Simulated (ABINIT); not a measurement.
# CrN (Pm-3m) in ABINIT: reference runs

How does CrN come out in PBE? The cell is run as given.

Program: ABINIT 10.8.3 (patched build). These are calculated values, not measurements. Logs are shortened: lines on timing, memory, paths and dates and some standing lists are left out, and cuts for length are marked. The log counts tension as positive stress, the text compression.

## Step 1: The structure

Symmetry: Pm-3m, No. 221, cubic system. Conventional cell: a = 2.606 Å, b = 2.606 Å, c = 2.606 Å, α = 90.00°, β = 90.00°, γ = 90.00°. Around Cr (site symmetry m-3m) lie 8 N at 2.26 Å. Around N (site symmetry m-3m) lie 8 Cr at 2.26 Å.

The cell comes from a database or a generator and needn't be the stable form of this composition.

## Step 2: Single point, PBE, collinear spin, ferromagnetic start

run.abi reads:

```
# Pseudopotentials
pp_dirpath "./"
pseudos "Cr.GGA_PBE-JTH.xml, N.GGA_PBE-JTH.xml"

# Structure
structure "poscar:POSCAR"
natom 2

# Plane-wave basis
ecut 26.0
pawecutdg 48.0
pawxcdev 0

# k points
kptopt 1
ngkpt 10 10 10
nshiftk 1
shiftk 0.0 0.0 0.0

# Exchange and correlation
ixc 11

# Bands and occupations
nband 15
occopt 3
tsmear 0.05 eV

# Spin
nsppol 2
spinat
     0.0000000000     0.0000000000     3.0000000000
     0.0000000000     0.0000000000     0.0000000000

# SCF cycle
nstep 100
tolvrs 1.0e-9

# Output
iomode 3
prtwf 0
prtden 0
prteig 0
prtebands 0
enunit 1
```

POSCAR reads:

```
CrN
1.0
    2.6064777300      0.0000000000      0.0000000000
    0.0000000000      2.6064777300      0.0000000000
    0.0000000000      0.0000000000      2.6064777300
Cr N
1 1
Direct
    0.0000000000      0.0000000000      0.0000000000  Cr
    0.5000000000      0.5000000000      0.5000000000  N
```

Potentials or basis: JTH PAW PBE v2.0.

Started as:

```bash
> abinit run.abi > log 2>&1
```

run.abo:

```text
.Version 10.8.3 of ABINIT
 Symmetries : space group Pm -3 m (#221); Bravais cP (primitive cubic)
================================================================================
 Values of the parameters that define the memory need of the present run
     intxc =       0    ionmov =       0      iscf =      17    lmnmax =      18
     lnmax =       6     mgfft =      24  mpssoang =       3    mqgrid =    3001
     natom =       2  nloc_mem =       2    nspden =       2   nspinor =       1
    nsppol =       2      nsym =      48    n1xccc =       1    ntypat =       2
    occopt =       3   xclevel =       2
       mpw =         772          nfft =       13824          nkpt =          56
 PAW method is used; the additional fine FFT grid is defined by:
   mgfftf=        32    nfftf =     32768
================================================================================
================================================================================

--------------------------------------------------------------------------------
------------- Echo of variables that govern the present computation ------------
--------------------------------------------------------------------------------
 -outvars: echo values of preprocessed input variables --------
            acell      1.0000000000E+00  1.0000000000E+00  1.0000000000E+00 Bohr
              amu      5.19961000E+01  1.40067400E+01
             ecut      2.60000000E+01 Hartree
           enunit           1
                       outvar_i_n : Printing only first  50 k-points.
              ixc          11
                       outvar_i_n : Printing only first  50 k-points.
         kptrlatt       10    0    0      0   10    0      0    0   10
          kptrlen      4.92552906E+01
            natom           2
            nband          15
            ngfft          24      24      24
          ngfftdg          32      32      32
             nkpt          56
           nspden           2
           nsppol           2
            nstep         100
             nsym          48
           ntypat           2
                       prtocc : prtvol=0, do not print more k-points.
                       1.000000  1.000000  1.000000  1.000000  1.000000  1.000000
                       1.000000  1.000000  1.000000  1.000000  0.000000  0.000000
                       0.000000  0.000000  0.000000
                       1.000000  1.000000  1.000000  1.000000  1.000000  1.000000
                       1.000000  1.000000  1.000000  1.000000  0.000000  0.000000
                       0.000000  0.000000  0.000000
                       1.000000  1.000000  1.000000  1.000000  1.000000  1.000000
                       1.000000  1.000000  1.000000  1.000000  0.000000  0.000000
                       0.000000  0.000000  0.000000
                       1.000000  1.000000  1.000000  1.000000  1.000000  1.000000
                       1.000000  1.000000  1.000000  1.000000  0.000000  0.000000
                       0.000000  0.000000  0.000000
                       1.000000  1.000000  1.000000  1.000000  1.000000  1.000000
                       1.000000  1.000000  1.000000  1.000000  0.000000  0.000000
                       0.000000  0.000000  0.000000
                       1.000000  1.000000  1.000000  1.000000  1.000000  1.000000
                       1.000000  1.000000  1.000000  1.000000  0.000000  0.000000
[... 118 lines left out ...]
                       1.000000  1.000000  1.000000  1.000000  1.000000  1.000000
                       1.000000  1.000000  1.000000  0.000000  0.000000  0.000000
                       0.000000  0.000000  0.000000
                       1.000000  1.000000  1.000000  1.000000  1.000000  1.000000
                       1.000000  1.000000  1.000000  0.000000  0.000000  0.000000
                       0.000000  0.000000  0.000000
                       1.000000  1.000000  1.000000  1.000000  1.000000  1.000000
                       1.000000  1.000000  1.000000  0.000000  0.000000  0.000000
                       0.000000  0.000000  0.000000
                       1.000000  1.000000  1.000000  1.000000  1.000000  1.000000
                       1.000000  1.000000  1.000000  0.000000  0.000000  0.000000
                       0.000000  0.000000  0.000000
                       1.000000  1.000000  1.000000  1.000000  1.000000  1.000000
                       1.000000  1.000000  1.000000  0.000000  0.000000  0.000000
                       0.000000  0.000000  0.000000
                       prtocc : prtvol=0, do not print more k-points.
           occopt           3
        pawecutdg      4.80000000E+01 Hartree
         pawxcdev           0
           prtden           0
        prtebands           0
           prteig           0
            prtwf           0
            rprim      4.9255290630E+00  0.0000000000E+00  0.0000000000E+00
                       0.0000000000E+00  4.9255290630E+00  0.0000000000E+00
                       0.0000000000E+00  0.0000000000E+00  4.9255290630E+00
          spgroup         221
           spinat      0.0000000000E+00  0.0000000000E+00  3.0000000000E+00
[... 122 lines left out ...]
fermie    :   3.91862277E-01
cartesian_stress_tensor: # hartree/bohr^3
- [  9.09620807E-04,   0.00000000E+00,   0.00000000E+00, ]
- [  0.00000000E+00,   9.09620807E-04,   0.00000000E+00, ]
- [  0.00000000E+00,   0.00000000E+00,   9.09620807E-04, ]
pressure_GPa:  -2.6762E+01
xred      :
- [  0.0000E+00,   0.0000E+00,   0.0000E+00, Cr]
- [  5.0000E-01,   5.0000E-01,   5.0000E-01,  N]
cartesian_forces: # hartree/bohr
- [ -0.00000000E+00,  -0.00000000E+00,  -0.00000000E+00, ]
- [ -0.00000000E+00,  -0.00000000E+00,  -0.00000000E+00, ]
force_length_stats: {min:   0.00000000E+00, max:   0.00000000E+00, mean:   0.00000000E+00, }
...

 Integrated electronic and magnetization densities in atomic spheres:
 ------------------------------------------------------------------------------------------------------------
 Radius=ratsph(iatom), smearing ratsm=  0.0000. Diff(up-dn)=approximate z local magnetic moment.
    Atom    Radius    up_density   dn_density  Total(up+dn)  Diff(up-dn)
    1 Cr   2.10818     6.640546     5.436314     12.076860     1.204233
    2  N   1.20497     1.173974     1.308824      2.482798    -0.134850
 ------------------------------------------------------------------------------------------------------------
  Sum:                 7.814520     6.745138     14.559659     1.069382
 Total magnetization (from the atomic spheres):                1.069382
 Total magnetization (exact up - dn):                          1.079025

================================================================================

 ----iterations are completed or convergence reached----

 Mean square residual over all n,k,spin=   17.985E-08; max=  35.759E-06
 reduced coordinates (array xred) for    2 atoms
       0.000000000000      0.000000000000      0.000000000000
       0.500000000000      0.500000000000      0.500000000000
 rms dE/dt=  0.0000E+00; max dE/dt=  0.0000E+00; dE/dt below (all hartree)
    1       0.000000000000      0.000000000000      0.000000000000
    2       0.000000000000      0.000000000000      0.000000000000

 cartesian coordinates (angstrom) at end:
    1      0.00000000000000     0.00000000000000     0.00000000000000
    2      1.30323886500000     1.30323886500000     1.30323886500000

 cartesian forces (hartree/bohr) at end:
    1     -0.00000000000000    -0.00000000000000    -0.00000000000000
    2     -0.00000000000000    -0.00000000000000    -0.00000000000000
 frms,max,avg= 0.0000000E+00 0.0000000E+00   0.000E+00  0.000E+00  0.000E+00 h/b

 cartesian forces (eV/Angstrom) at end:
    1     -0.00000000000000    -0.00000000000000    -0.00000000000000
    2     -0.00000000000000    -0.00000000000000    -0.00000000000000
 frms,max,avg= 0.0000000E+00 0.0000000E+00   0.000E+00  0.000E+00  0.000E+00 e/A
 length scales=  1.000000000000  1.000000000000  1.000000000000 bohr
              =  0.529177210544  0.529177210544  0.529177210544 angstroms
 Fermi (or HOMO) energy (eV) =  10.66312   Average Vxc (eV)= -13.25423
 Eigenvalues (   eV  ) for nkpt=  56  k points, SPIN UP:
 kpt#   1, nband= 15, wtk=  0.00100, kpt=  0.0000  0.0000  0.0000 (reduced coord)
 -62.21053  -33.31434  -33.31434  -33.31434   -6.52107    7.31811    7.31811    9.70816
   9.70816    9.70816   10.84458   10.84458   10.84458   16.11055   26.63120
 prteigrs : prtvol=0 or 1, do not print more k-points.

 Eigenvalues (   eV  ) for nkpt=  56  k points, SPIN DOWN:
 kpt#   1, nband= 15, wtk=  0.00100, kpt=  0.0000  0.0000  0.0000 (reduced coord)
 -60.87143  -31.98885  -31.98885  -31.98885   -6.69102    8.06896    8.06896    9.41282
   9.41282    9.41282   12.33492   12.33492   12.33492   16.32809   26.88297
 prteigrs : prtvol=0 or 1, do not print more k-points.

--- !EnergyTerms
iteration_state     : {dtset: 1, }
comment             : Components of total free energy in Hartree
kinetic             :  2.06218799083804E+01
hartree             :  1.77833057144156E+01
xc                  : -7.23265187498125E+00
Ewald energy        : -7.50491743441452E+01
psp_core            :  4.78692880488773E+00
local_psp           : -5.42068464624887E+01
PAW spherical_terms : -4.13215919812557E+00
internal            : -9.74287174520570E+01
'-kT*entropy'       : -4.70363806734898E-04
total_energy        : -9.74291878158638E+01
total_energy_eV     : -2.65118326128969E+03
...

--- !EnergyTermsDC
iteration_state     : {dtset: 1, }
comment             : '"Double-counting" decomposition of free energy'
band_energy         : -9.64637476262025E+00
Ewald energy        : -7.50491743441452E+01
psp_core            :  4.78692880488773E+00
xc_dc               : -1.59288118309756E+01
PAW spherical_terms : -1.59128092798230E+00
internal            : -9.74287130608356E+01
'-kT*entropy'       : -4.70363806734898E-04
total_energy_dc     : -9.74291834246424E+01
total_energy_dc_eV  : -2.65118314179847E+03
...

--- !EnergyTermsWithPAWCore
iteration_state     : {dtset: 1, }
comment             : 'Components of total free energy, including PAW core contributions'
Total energy        : -1.10561726230262E+03
Total energy DC     : -1.10561725791140E+03
Total energy (eV)   : -3.00853783647408E+04
Total energy DC (eV): -3.00853782452496E+04
...

 Cartesian components of stress tensor (hartree/bohr^3)
  sigma(1 1)=  9.09620807E-04  sigma(3 2)=  0.00000000E+00
  sigma(2 2)=  9.09620807E-04  sigma(3 1)=  0.00000000E+00
  sigma(3 3)=  9.09620807E-04  sigma(2 1)=  0.00000000E+00

-Cartesian components of stress tensor (GPa)         [Pressure= -2.6762E+01 GPa]
- sigma(1 1)=  2.67619681E+01  sigma(3 2)=  0.00000000E+00
- sigma(2 2)=  2.67619681E+01  sigma(3 1)=  0.00000000E+00
- sigma(3 3)=  2.67619681E+01  sigma(2 1)=  0.00000000E+00

== END DATASET(S) ==============================================================
================================================================================

 -outvars: echo values of variables after computation  --------
            acell      1.0000000000E+00  1.0000000000E+00  1.0000000000E+00 Bohr
           etotal     -9.7429183425E+01
            fcart     -0.0000000000E+00 -0.0000000000E+00 -0.0000000000E+00
                      -0.0000000000E+00 -0.0000000000E+00 -0.0000000000E+00
            rprim      4.9255290630E+00  0.0000000000E+00  0.0000000000E+00
                       0.0000000000E+00  4.9255290630E+00  0.0000000000E+00
                       0.0000000000E+00  0.0000000000E+00  4.9255290630E+00
           strten      9.0962080682E-04  9.0962080682E-04  9.0962080682E-04
                       0.0000000000E+00  0.0000000000E+00  0.0000000000E+00
           xangst      0.0000000000E+00  0.0000000000E+00  0.0000000000E+00
                       1.3032388650E+00  1.3032388650E+00  1.3032388650E+00
             xred      0.0000000000E+00  0.0000000000E+00  0.0000000000E+00
                       5.0000000000E-01  5.0000000000E-01  5.0000000000E-01
 Calculation completed.
```

It took 68 s on 1 thread of Arm Neoverse V1, shared host; peak memory 0.14 GiB.

What came out:

* Free energy: -2651.1831 eV
* Pressure: -26.8 GPa
* Band gap on the k mesh: none (metal or under the smearing width)
* Net moment: 1.08 μB per cell
* Site moments: Cr +1.20; N -0.13 μB
* Valence electrons inside the program's atomic spheres: Cr 12.08; N 2.48

Caveat: so large a pressure means that the cell lies far from this level's equilibrium, or that cutoff or potentials fall short; a cell with one magnetic atom can't hold antiferromagnetic order, which such compounds often take. With open d or f shells a metallic result of PBE can be an artefact of self-interaction; +U or a hybrid may open a gap.

[end of part 1 of 2]
